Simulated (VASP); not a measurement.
# CdSe (F-43m) in VASP: a series of runs

Runs on CdSe. Level: PBEsol. Tasks: relaxation of cell and atoms.

All numbers are computed with VASP 6.6.1; they aren't measurements. Logs are shortened: lines on timing, memory, paths and dates and some standing lists are left out, and cuts for length are marked.

**1. The structure**

The structure is cubic, space group F-43m (No. 216). Conventional cell: a = 6.141 Å, b = 6.141 Å, c = 6.141 Å, α = 90.00°, β = 90.00°, γ = 90.00°. Around Cd (site symmetry -43m) lie 4 Se at 2.66 Å. Se (site symmetry -43m) is surrounded by 4 Cd at 2.66 Å.

The cell was built by a generator and needn't be a form met in nature.

**2. Relaxation of cell and atoms, PBEsol**

INCAR reads:

```
PREC = Accurate
ENCUT = 600
EDIFF = 1E-6
ISMEAR = 0
SIGMA = 0.03
LREAL = False
LASPH = True
NELM = 80
ALGO = Normal
ISIF = 3
LWAVE = False
LCHARG = False
GGA = PS
IBRION = 2
NSW = 90
EDIFFG = -0.01
```

KPOINTS reads:

```
regular mesh
0
Gamma
  8 8 8
```

POSCAR reads:

```
CdSe
1.0
    0.0000000000      3.0702712000      3.0702712000
    3.0702712000      0.0000000000      3.0702712000
    3.0702712000      3.0702712000      0.0000000000
Cd Se
1 1
Direct
    0.0000000000      0.0000000000      0.0000000000
    0.2500000000      0.2500000000      0.2500000000
```

Potentials or basis: VASP PAW PBE potentials, release 64 (Cd, Se).

Run with:

```sh
$ cat potpaw_PBE.64/Cd/POTCAR potpaw_PBE.64/Se/POTCAR > POTCAR
$ mpirun -np 1 vasp_std > vasp.out
```

OUTCAR:

```text
PREC = Accurate
   ENCUT = 600
   EDIFF = 1E-6
   ISMEAR = 0
   LREAL = False
   LASPH = True
   NELM = 80
   ISIF = 3
   GGA = PS
   IBRION = 2
   NSW = 90
   EDIFFG = -0.01

 ion  position               nearest neighbor table
   1  0.000  0.000  0.000-   2 2.66   2 2.66   2 2.66   2 2.66
   2  0.250  0.250  0.250-   1 2.66   1 2.66   1 2.66   1 2.66

  LATTYP: Found a face centered cubic cell.
 ALAT       =     6.1405424000

  Lattice vectors:

 A1 = (   0.0000000000,   3.0702712000,   3.0702712000)
 A2 = (   3.0702712000,   0.0000000000,   3.0702712000)
 A3 = (   3.0702712000,   3.0702712000,   0.0000000000)

Analysis of symmetry for initial positions (statically):
=====================================================================
 Subroutine PRICEL returns:
 Original cell was already a primitive cell.

 Routine SETGRP: Setting up the symmetry group for a
 face centered cubic supercell.

 Subroutine GETGRP returns: Found 24 space group operations
 (whereof 24 operations were pure point group operations)
 out of a pool of 48 trial point group operations.

The static configuration has the point symmetry T_d .

Analysis of symmetry for dynamics (positions and initial velocities):
=====================================================================
 Subroutine PRICEL returns:
 Original cell was already a primitive cell.

 Routine SETGRP: Setting up the symmetry group for a
 face centered cubic supercell.

 Subroutine GETGRP returns: Found 24 space group operations
 (whereof 24 operations were pure point group operations)
 out of a pool of 48 trial point group operations.

The dynamic configuration has the point symmetry T_d .

 Subroutine INISYM returns: Found 24 space group operations
 (whereof 24 operations are pure point group operations),
 and found     1 'primitive' translations

----------------------------------------------------------------------------------------

                                     Primitive cell

  volume of cell :      57.8842

  direct lattice vectors                    reciprocal lattice vectors
     0.000000000  3.070271200  3.070271200    -0.162852063  0.162852063  0.162852063
     3.070271200  0.000000000  3.070271200     0.162852063 -0.162852063  0.162852063
     3.070271200  3.070271200  0.000000000     0.162852063  0.162852063 -0.162852063

  length of vectors
     4.342019171  4.342019171  4.342019171     0.282068048  0.282068048  0.282068048

  position of ions in fractional coordinates (direct lattice)
     0.000000000  0.000000000  0.000000000
     0.250000000  0.250000000  0.250000000

  ion indices of the primitive-cell ions
   primitive index   ion index
                 1           1
                 2           2

----------------------------------------------------------------------------------------

 KPOINTS: regular mesh

Automatic generation of k-mesh.
 Grid dimensions read from file:
 generate k-points for:    8    8    8

 Generating k-lattice:

  Cartesian coordinates                     Fractional coordinates (reciprocal lattice)
    -0.020356508  0.020356508  0.020356508     0.125000000  0.000000000  0.000000000
     0.020356508 -0.020356508  0.020356508     0.000000000  0.125000000  0.000000000
     0.020356508  0.020356508 -0.020356508     0.000000000  0.000000000  0.125000000

  Length of vectors
     0.035258506  0.035258506  0.035258506

  Shift w.r.t. Gamma in fractional coordinates (k-lattice)
     0.000000000  0.000000000  0.000000000

 Subroutine IBZKPT returns following result:
 ===========================================

 Found     29 irreducible k-points:

 Following reciprocal coordinates:
            Coordinates               Weight
  0.000000  0.000000  0.000000      1.000000
  0.125000  0.000000  0.000000      8.000000
  0.250000  0.000000  0.000000      8.000000
  0.375000  0.000000  0.000000      8.000000
  0.500000  0.000000  0.000000      4.000000
  0.125000  0.125000  0.000000      6.000000
[... 16 lines left out ...]
  0.500000  0.250000  0.125000     48.000000
 -0.375000  0.250000  0.125000     24.000000
 [... further k-points ...]
   k-points           NKPTS =     29   k-points in BZ     NKDIM =     29   number of bands    NBANDS=     13
   number of dos      NEDOS =    301   number of ions     NIONS =      2
   total plane-waves  NPLWV =  46656
   dimension x,y,z NGX =    36 NGY =   36 NGZ =   36
   dimension x,y,z NGXF=    72 NGYF=   72 NGZF=   72
   ions per type =               1   1
   NGX,Y,Z   is equivalent  to a cutoff of  13.78, 13.78, 13.78 a.u.
   NGXF,Y,Z  is equivalent  to a cutoff of  27.57, 27.57, 27.57 a.u.
 SYSTEM =  unknown system
   PREC   = accura    normal or accurate (medium, high low for compatibility)
   ISTART =      0    job   : 0-new  1-cont  2-samecut
   ICHARG =      2    charge: 1-file 2-atom 10-const
   ISPIN  =      1    spin polarized calculation?
   LNONCOLLINEAR =      F non collinear calculations
   LSORBIT =      F    spin-orbit coupling
   LASPH  =      T    aspherical Exc in radial PAW
   ENCUT  =  600.0 eV  44.10 Ry    6.64 a.u.   8.67  8.67  8.67*2*pi/ulx,y,z
   NELM   =     80;   NELMIN=  2; NELMDL= -5     # of ELM steps
   EDIFF  = 0.1E-05   stopping-criterion for ELM
   LREAL  =      F    real-space projection
   EDIFFG = -.1E-01   stopping-criterion for IOM
   NSW    =     90    number of steps for IOM
   IBRION =      2    ionic relax: 0-MD 1-quasi-New 2-CG
   NFREE  =      1    steps in history (QN), initial steepest desc. (CG)
   ISIF   =      3    stress and relaxation
   ISYM   =      2    0-nonsym 1-usesym 2-fastsym
   POTIM  = 0.5000    time-step for ionic-motion
   TEBEG  =    0.0;   TEEND  =   0.0 temperature during run
   PSTRESS=    0.0 pullay stress
   NELECT =      18.0000    total number of electrons
   NUPDOWN=      -1.0000    fix difference up-down
   EMIN   =  10.00;   EMAX   =-10.00  energy-range for DOS
   EFERMI =   0.00;   METHOD = LEGACY
   ISMEAR =     0;   SIGMA  =   0.03  broadening in eV -4-tet -1-fermi 0-gaus
   EFERMI_NEDOS =   21; number of points for ismear=-14 and -15
   IALGO  =     38    algorithm
   IMIX   =      4    mixing-type and parameters
     AMIX     =   0.40;   BMIX     =  1.00
     AMIX_MAG =   1.60;   BMIX_MAG =  1.00
  volume/ion in A,a.u.               =      28.94       195.31
  Fermi-wavevector in a.u.,A,eV,Ry     =   1.109121  2.095935 16.737199  1.230149
  Thomas-Fermi vector in A             =   2.245657
   LORBIT       =      0    0 simple, 1 ext, 2 COOP (PROOUT), +10 PAW based schemes
   GGA     = PS    functional components
   LHFCALC =     F    Hartree Fock is set to
   AEXX    =    0.0000 exact exchange contribution
   IVDW    =     0    specifies the selected vdW correction
   LEPSILON=     F    determine dielectric tensor
   LRPA    =     F    only Hartree local field effects (RPA)
 conjugate gradient relaxation of ions
 non-spin polarized calculation
 Gauss-broadening in eV      SIGMA  =   0.03
  energy-cutoff  :      600.00
  volume of cell :       57.88
 maximum number of plane-waves:      1964
   NGX = 17   NGY = 17   NGZ = 17

--------------------------------------- Ionic step        1  -------------------------------------------

 number of electron      17.9999997 magnetization

 Free energy of the ion-electron system (eV)
  ---------------------------------------------------
  ext. energy  EPLUGINS =         0.00000000
  ---------------------------------------------------
  free energy    TOTEN  =        -6.17286311 eV

  energy without entropy =       -6.17286311  energy(sigma->0) =       -6.17286311

------------------------ aborting loop because EDIFF is reached ----------------------------------------

  FORCE on cell =-STRESS in cart. coord.  units (eV):
  Direction    XX          YY          ZZ          XY          YZ          ZX
  --------------------------------------------------------------------------------------
  -------------------------------------------------------------------------------------
  Total       -0.4149670     -0.4149670     -0.4149670      0.0000000      0.0000000      0.0000000
  in kB      -11.4858720    -11.4858720    -11.4858720      0.0000000      0.0000000      0.0000000
  external PRESSURE =     -11.4858720 kB  Pullay stress =       0.0000000 kB
[... 57 lines left out ...]
  energy  without entropy=       -6.1773765347  energy(sigma->0) =       -6.17737653

--------------------------------------- Ionic step        3  -------------------------------------------

 number of electron      17.9999998 magnetization

 Free energy of the ion-electron system (eV)
  ---------------------------------------------------
  ext. energy  EPLUGINS =         0.00000000
  ---------------------------------------------------
  free energy    TOTEN  =        -6.17779990 eV

  energy without entropy =       -6.17779990  energy(sigma->0) =       -6.17779990

 E-fermi :   0.9437     XC(G=0):  -9.0767

 val. band max:        0.7727014826   @ k =   0.0000   0.0000   0.0000
 cond. band min:       1.2456414769   @ k =   0.0000   0.0000   0.0000
 fundamental gap:      0.4729399944
 Fermi energy:         0.9437300892

 k-point     1 :       0.0000    0.0000    0.0000
  band No.  band energies     occupation
      1     -11.8234      2.00000
      2      -7.1244      2.00000
      3      -7.1244      2.00000
      4      -7.1244      2.00000
      5      -6.7484      2.00000
      6      -6.7484      2.00000
      7       0.7727      2.00000
      8       0.7727      2.00000
      9       0.7727      2.00000
     10       1.2456      0.00000
     11       6.6273      0.00000
     12       6.6273      0.00000
     13       6.6273      0.00000
[... 353 lines left out ...]
 k-point    24 :      -0.3750    0.2500    0.1250
  band No.  band energies     occupation
      1     -11.3891      2.00000
      2      -6.9947      2.00000
      3      -6.9695      2.00000
      4      -6.7690      2.00000
      5      -6.7324      2.00000
      6      -6.3724      2.00000
      7      -3.3966      2.00000
      8      -1.2299      2.00000
      9      -0.4584      2.00000
     10       4.5510      0.00000
     11       6.1173      0.00000
     12       7.5140      0.00000
     13       8.6707      0.00000

 [... further k-points ...]

------------------------ aborting loop because EDIFF is reached ----------------------------------------

  FORCE on cell =-STRESS in cart. coord.  units (eV):
  Direction    XX          YY          ZZ          XY          YZ          ZX
  --------------------------------------------------------------------------------------
  -------------------------------------------------------------------------------------
  Total        0.0076974      0.0076974      0.0076974     -0.0000000      0.0000000     -0.0000000
  in kB        0.2181450      0.2181450      0.2181450     -0.0000000      0.0000000     -0.0000000
  external PRESSURE =       0.2181450 kB  Pullay stress =       0.0000000 kB
[... 17 lines left out ...]
  FREE ENERGIE OF THE ION-ELECTRON SYSTEM (eV)
  ---------------------------------------------------
  free  energy   TOTEN  =        -6.1777999002 eV

  energy  without entropy=       -6.1777999002  energy(sigma->0) =       -6.17779990

 reached required accuracy - stopping structural energy minimisation
```

It took 99 s on 1 thread of AMD EPYC, shared host; peak memory 0.2 GiB.

Results:

* Free energy: -6.1778 eV
* Relaxed volume: 28.27 Å³/atom
* Relaxed cell: a = 4.308 Å, b = 4.308 Å, c = 4.308 Å, α = 60.00°, β = 60.00°, γ = 60.00°
* Space group after relaxing (to 0.05 Å): F-43m (No. 216)
* Energy gained by relaxing: 2.5 meV/atom
* Ionic steps: 3
* Pressure after relaxing: 0.0 GPa
* Band gap on the k mesh: 0.47 eV, direct

The path:
```tsv
step	energy change (eV)	largest force (eV/Å)	pressure (GPa)	volume (Å³)
1	0.0000	0.0000	-1.15	57.88
2	-0.0045	0.0000	0.33	56.16
3	-0.0049	0.0000	0.02	56.53
```

Final structure:
```xyz
2
Lattice="0.0000 3.0462 3.0462 3.0462 0.0000 3.0462 3.0462 3.0462 0.0000" Properties=species:S:1:pos:R:3 pbc="T T T"
Cd    0.0000    0.0000    0.0000
Se    1.5231    1.5231    1.5231
```

Levels at points of the mesh, in eV from the valence-band top:
```
           k point  band 6  band 7  band 8  band 9  band 10  band 11  band 12  band 13
(0.00, 0.00, 0.00)   -7.52    0.00    0.00    0.00     0.47     5.85     5.85     5.85
(0.50, 0.00, 0.00)   -7.23   -4.42   -0.75   -0.75     2.28     6.36     6.36     7.27
(0.50, 0.50, 0.00)   -7.17   -4.11   -1.86   -1.86     3.01     3.67     8.96    10.10
```

Caveat: the PAW data sets were made with another functional, which shifts forces and pressure a little.

**3. Relaxation of cell and atoms, PBEsol**

This run uses another cell than the first one, of 28.27 Å³/atom, 0.977 times its volume.

INCAR, as its differences from that of step 2:

```diff
@@ -2,3 +2,3 @@
 ENCUT = 600
-EDIFF = 1E-6
+EDIFF = 1E-7
 ISMEAR = 0
@@ -15,2 +15,2 @@
 NSW = 90
-EDIFFG = -0.01
+EDIFFG = -0.005
```

KPOINTS is that of step 2.

POSCAR reads:

```
CdSe                                    
1.0
   -0.0000000000      3.0462071933      3.0462071933
    3.0462071933     -0.0000000000      3.0462071933
    3.0462071933      3.0462071933      0.0000000000
  Cd              Se            
     1     1
Direct
     0.0000000000000000    0.0000000000000000    0.0000000000000000
     0.2500000000000000    0.2500000000000000    0.2500000000000000
```

Potentials or basis: VASP PAW PBE potentials, release 64 (Cd, Se).

Run with:

```sh
$ cat potpaw_PBE.64/Cd/POTCAR potpaw_PBE.64/Se/POTCAR > POTCAR
$ mpirun -np 1 vasp_std > vasp.out
```

OUTCAR:

```text
PREC = Accurate
   ENCUT = 600
   EDIFF = 1E-7
   ISMEAR = 0
   LREAL = False
   LASPH = True
   NELM = 80
   ISIF = 3
   GGA = PS
   IBRION = 2
   NSW = 90
   EDIFFG = -0.005

 ion  position               nearest neighbor table
   1  0.000  0.000  0.000-   2 2.64   2 2.64   2 2.64   2 2.64
   2  0.250  0.250  0.250-   1 2.64   1 2.64   1 2.64   1 2.64

  LATTYP: Found a face centered cubic cell.
 ALAT       =     6.0924143866

[... 577 lines left out ...]

  FORCE on cell =-STRESS in cart. coord.  units (eV):
  Direction    XX          YY          ZZ          XY          YZ          ZX
  --------------------------------------------------------------------------------------
  -------------------------------------------------------------------------------------
  Total        0.0035830      0.0035830      0.0035830      0.0000000      0.0000000     -0.0000000
  in kB        0.1015440      0.1015440      0.1015440      0.0000000      0.0000000     -0.0000000
  external PRESSURE =       0.1015440 kB  Pullay stress =       0.0000000 kB

 VOLUME and BASIS-vectors are now :
 -----------------------------------------------------------------------------
  energy-cutoff  :      600.00
  volume of cell :       56.53
      direct lattice vectors                 reciprocal lattice vectors
     0.000000000  3.046207193  3.046207193    -0.164138540  0.164138540  0.164138540
     3.046207193  0.000000000  3.046207193     0.164138540 -0.164138540  0.164138540
     3.046207193  3.046207193  0.000000000     0.164138540  0.164138540 -0.164138540

 POSITION                                       TOTAL-FORCE (eV/Angst)
 -----------------------------------------------------------------------------------
      0.00000      0.00000      0.00000        -0.000000     -0.000000     -0.000000
      1.52310      1.52310      1.52310         0.000000      0.000000      0.000000
 -----------------------------------------------------------------------------------
    total drift:                               -0.000000     -0.000000     -0.000000

  FREE ENERGIE OF THE ION-ELECTRON SYSTEM (eV)
  ---------------------------------------------------
  free  energy   TOTEN  =        -6.1773595333 eV

  energy  without entropy=       -6.1773595333  energy(sigma->0) =       -6.17735953

 reached required accuracy - stopping structural energy minimisation
```

OSZICAR:

```text
N       E                     dE             d eps       ncg     rms          rms(c)
DAV:   1     0.117537442854E+03    0.11754E+03   -0.95576E+03   754   0.139E+03
DAV:   2    -0.140021746577E+01   -0.11894E+03   -0.11333E+03   859   0.301E+02
DAV:   3    -0.652968366508E+01   -0.51295E+01   -0.51156E+01   889   0.657E+01
DAV:   4    -0.655727300149E+01   -0.27589E-01   -0.27585E-01   814   0.484E+00
DAV:   5    -0.655743242091E+01   -0.15942E-03   -0.15942E-03   894   0.335E-01    0.589E+00
DAV:   6    -0.620121308744E+01    0.35622E+00   -0.71273E-01  1036   0.120E+01    0.473E+00
DAV:   7    -0.617878489942E+01    0.22428E-01   -0.14689E-01   804   0.304E+00    0.217E+00
DAV:   8    -0.617747182873E+01    0.13131E-02   -0.14875E-02   824   0.185E+00    0.216E-01
DAV:   9    -0.617732939153E+01    0.14244E-03   -0.21868E-03   864   0.733E-01    0.481E-02
DAV:  10    -0.617733584823E+01   -0.64567E-05   -0.23449E-04   799   0.241E-01    0.387E-02
DAV:  11    -0.617736073690E+01   -0.24889E-04   -0.54095E-05   794   0.689E-02    0.167E-02
DAV:  12    -0.617735921410E+01    0.15228E-05   -0.83648E-06   824   0.446E-02    0.519E-03
DAV:  13    -0.617735960284E+01   -0.38874E-06   -0.14487E-06   789   0.809E-03    0.391E-03
DAV:  14    -0.617735949620E+01    0.10664E-06   -0.25300E-07   704   0.578E-03    0.194E-03
DAV:  15    -0.617735953330E+01   -0.37104E-07   -0.39459E-08   412   0.143E-03
   1 F= -.61773595E+01 E0= -.61773595E+01  d E =-.617736E+01
```

Wall time 54 s (1 thread of AMD EPYC, shared host); peak memory 0.18 GiB.

What came out:

```yaml
Free_energy: -6.1774 eV
Pressure_after_relaxing: 0.0 GPa
Band_gap_on_the_k_mesh: 0.47 eV, direct
```

Final structure:
```cif
data_structure
_symmetry_space_group_name_H-M 'P 1'
_symmetry_Int_Tables_number 1
_cell_length_a 4.3080
_cell_length_b 4.3080
_cell_length_c 4.3080
_cell_angle_alpha 60.000
_cell_angle_beta 60.000
_cell_angle_gamma 60.000
_cell_volume 56.53
loop_
_atom_site_label
_atom_site_type_symbol
_atom_site_fract_x
_atom_site_fract_y
_atom_site_fract_z
_atom_site_occupancy
Cd1 Cd 0.00000 0.00000 0.00000 1
Se1 Se 0.25000 0.25000 0.25000 1
```

Caveat: the relaxation stopped at its first step, so nothing moved; the PAW data sets were made with another functional, which shifts forces and pressure a little. PBEsol gaps usually lie below the measured ones, often by a third to a half.
